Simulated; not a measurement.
# EuO (rocksalt structure)

The computed numbers are results of PBE, scalar-relativistic (collinear spin) in a plane-wave PAW code at 420 eV, 12×12×12 k-mesh, Gaussian smearing of 0.05 eV. The datasets are the program's generated set soft_2.

```
Eu O
1.0
     0.00000    2.53002    2.53002
     2.53002    0.00000    2.53002
     2.53002    2.53002    0.00000
Eu O
1 1
Cartesian
  2.5300 2.5300 2.5300
  0.0000 0.0000 0.0000
```

The start was a prototype's sites filled with these elements; the Crystallography Open Database holds the compound in this structure.

Magnetic state: ferromagnetic, site spin moments Eu 6.58; O -0.08 μB.

The cell is relaxed to zero pressure at this level.

The cell has space group Fm-3m (read at 0.01 Å). In it the stress is 0.14, 0.14, 0.14, 0.00, 0.00, 0.00 GPa and the largest force component 0.000 eV/Å. Each change below starts from this cell, without further relaxation. Stress is in GPa, positive in compression, in the order xx, yy, zz, yz, xz, xy; energies are counted from the cell above and are free energies with the smearing's entropy, which match forces and stress in a metal.

Q: One atom was moved along a Cartesian axis, and these forces appeared. Which atom, and about how far?
```tsv
atom	Fx (eV/Å)	Fy	Fz
Eu1	0.000	0.055	0.000
O2	0.000	-0.055	0.000
```

A: Atom 2 (O) is moved by 0.02 Å along y; the energy changes by 0.5 meV per cell. Moving the other atom the opposite way is the same thing.

Q: What happens when atom 2 (O) is moved by 0.05 Å along y?

A: The energy changes by 3.4 meV per cell, and the force on it along the shift is -0.137 eV/Å (−F/u = 2.75 eV/Å²). Stress: 0.15, 0.43, 0.15, 0.00, 0.00, 0.00. Spin moments: Eu 6.56; O -0.08 μB.
| atom | Fx (eV/Å) | Fy | Fz |
| --- | --- | --- | --- |
| Eu1 | 0.000 | 0.137 | 0.000 |
| O2 | 0.000 | -0.137 | 0.000 |
In a harmonic crystal the energy would rise by −½F·u = ½ × 2.75 × 0.05² eV = 3.4 meV, which matches.

Q: What stress follows from an engineering strain of 2 % in xy, atoms carried along?

A: 0.15, 0.15, 0.12, 0.00, 0.00, -1.12 GPa; the energy changes by 2.3 meV per cell.
The change of the stress over the strain gives a clamped-atom stiffness of about 56 GPa for this component.
In a harmonic crystal the energy would rise by V(½Cε² − σ₀ε), with σ₀ the stress of the unstrained cell, = 2.3 meV, which matches.

Q: What stress follows from an engineering strain of -1 % in xy, atoms carried along?

A: 0.14, 0.14, 0.13, 0.00, 0.00, 0.56 GPa; the energy changes by 0.6 meV per cell.
The change of the stress over the strain gives a clamped-atom stiffness of about 56 GPa for this component.

Q: All atoms and the cell are disturbed at random:
```
CELL_PARAMETERS angstrom
0.00010 2.52809 2.51396
2.58550 -0.01770 2.53176
2.59405 2.55444 -0.02624
ATOMIC_POSITIONS crystal
Eu 0.49548 0.51765 0.50012
O 0.00452 0.98235 0.99988
```
Give the energy change, the stress and the forces.

A: 27.6 meV per cell; stress -3.43, -2.26, -1.17, 0.97, 0.19, -0.19 GPa.
| atom | Fx (eV/Å) | Fy | Fz |
| --- | --- | --- | --- |
| Eu1 | -0.147 | 0.047 | -0.161 |
| O2 | 0.147 | -0.047 | 0.161 |

Q: All atoms and the cell are disturbed at random:
```xyz
2
Lattice="-0.0231 2.4887 2.4880 2.5424 -0.0490 2.5139 2.5420 2.5142 -0.0486" Properties=species:S:1:pos:R:3 pbc="T T T"
Eu    2.4421    2.5056    2.5000
O     0.0885   -0.0287   -0.0233
```
Give the energy change, the stress and the forces.

A: 50.7 meV per cell; stress 1.91, 0.70, 0.62, 1.60, 0.51, 0.53 GPa. Spin moments: Eu 6.52; O -0.08 μB.
```tsv
atom	Fx (eV/Å)	Fy	Fz
Eu1	0.424	-0.146	-0.119
O2	-0.424	0.146	0.119
```

Without a U the 4f levels of Eu lie too near the Fermi level, so their share of the states there, and what hangs on it, is overstated. These numbers lack spin–orbit coupling. The run wasn't fully tested for a lower electronic state. Site moments are of spin, integrated over atomic spheres. The relaxed cell is 5 % smaller in volume than the cell of this structure in the Crystallography Open Database (17.01 Å³/atom, 1963).

The restoring force on displaced oxygen is linear up to 0.05 Å, so the zone-centre polar mode is stable in this ferromagnetic state: short-range Eu–O repulsion outweighs the dipolar forces that favour off-centring. The same repulsion explains why the yy stress rises to 0.43 GPa. The shortened bond pushes harder than the opposite, lengthened one relaxes. Because both sites are inversion centres and remain so under homogeneous strain, no internal relaxation follows the shear, and 56 GPa is the full shear constant at this level, not merely a clamped-atom bound.

The europium moment points to a nearly half-filled 4f shell, as expected for divalent Eu, though somewhat below the ideal spin value. Spin density outside the atomic sphere may account for part of the shortfall. The contracted cell is unusual for PBE, which more often overestimates volumes; excessive 4f participation in bonding is a probable cause, but an error from the dataset can't be separated from it. With no antiparallel arrangement computed, the results give no measure of the exchange coupling.

Timing: 7 timed runs behind this (inputs of 2 atoms) took 17 s to 3 min of wall time each (median 32 s), on 2 threads (processor not recorded). The program was a development build.
